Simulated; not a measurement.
# Nb started on an In site and Nb started on an In site, 3.37 Å apart on the ideal sites in bixbyite In2O3, 80 atoms, charge 0 (first site at 0.534, 0.500, 0.250 in fractions of the cell)

All numbers come from an electronic-structure code (PAW, plane waves, no spin–orbit coupling) at the single k point (¼, ¼, ¼) without its symmetry partners. The atoms were relaxed with PBEsol in a fixed cell; other functionals are single points on those atoms unless said otherwise. The valence top and gap of the host come from its small cell on a dense mesh, with the band extrema sought between the mesh points, lined up by the mean potential, PBEsol gap 1.04 eV, r²SCAN gap 1.65 eV.

Cell: a = 10.161 Å, b = 10.161 Å, c = 10.161 Å, α = 90.00°, β = 90.00°, γ = 90.00°.

Nearest atoms after relaxation, from the placed atom (for vacancies from the middle of the vacant sites): O at 2.00 Å, O at 2.00 Å, O at 2.00 Å, O at 2.01 Å, O at 2.21 Å, O at 2.22 Å, Nb at 3.18 Å, In at 3.40 Å.

Chemical potentials μ are those of reference phases of the elements at zero temperature by the same functional (the usual solids, diamond for C, grey Sn, and the molecules H2, N2, O2, F2, Cl2, Br2 and S8).

```tsv
functional	E(defect) − E(host) − Σ nμ + q·E_VBM (eV)	monopole (eV)	alignment (eV)	formation energy at E_F = VBM (eV)	moment (μB)	wall time, shared host
PBEsol	-3.45	0.00	0.00	-3.45	2.0	17 s on NVIDIA GB200 (relaxation)
r²SCAN	-2.78	0.00	0.00	-2.78	2.0	14 s on NVIDIA GB200
```

r²SCAN one-electron levels near the gap (the ten most localised at most), from the host's valence top:

```
level (eV)  spin  filling  atoms sharing it  element of the atom with most weight
     -0.21    up     1.00              29.4                                spread
     -0.20  down     1.00              29.5                                spread
     -0.18    up     1.00              24.8                                spread
     -0.18  down     1.00              24.9                                spread
     -0.14    up     1.00              35.6                                spread
     -0.13  down     1.00              32.4                                spread
     -0.13    up     1.00              33.6                                spread
     -0.12    up     1.00              27.7                                spread
     -0.12  down     1.00              34.8                                spread
     -0.11  down     1.00              28.6                                spread
```

All elements are taken at their own reference at once; growth conditions shift these energies, within the limits that competing phases set.

One k point and a cell of this size can leave errors of several tenths of an eV in such numbers.

Replacing In by Nb is strongly favourable against the elemental metals with both functionals, chiefly because Nb, with its more extended and higher-lying d electrons, binds oxygen far more strongly than In does. Nb(V) on an In(III) site has two electrons to spare, so the pair brings four. No localised level appears in the gap, and the listed states are spread over the host's valence band. This suggests that at least some of the surplus occupies the In 5s-derived conduction band, as expected of a donor. The moment of 2.0 μB probably means that other electrons stay in Nb 4d states with parallel spins, though the filling of host states at one k point could also contribute. The Nb atoms move together from 3.37 to 3.18 Å, against the repulsion expected between highly charged cations, which hints at weak d–d attraction but doesn't establish a metal–metal bond. The negative energies don't establish solubility, which competing Nb oxides would limit.
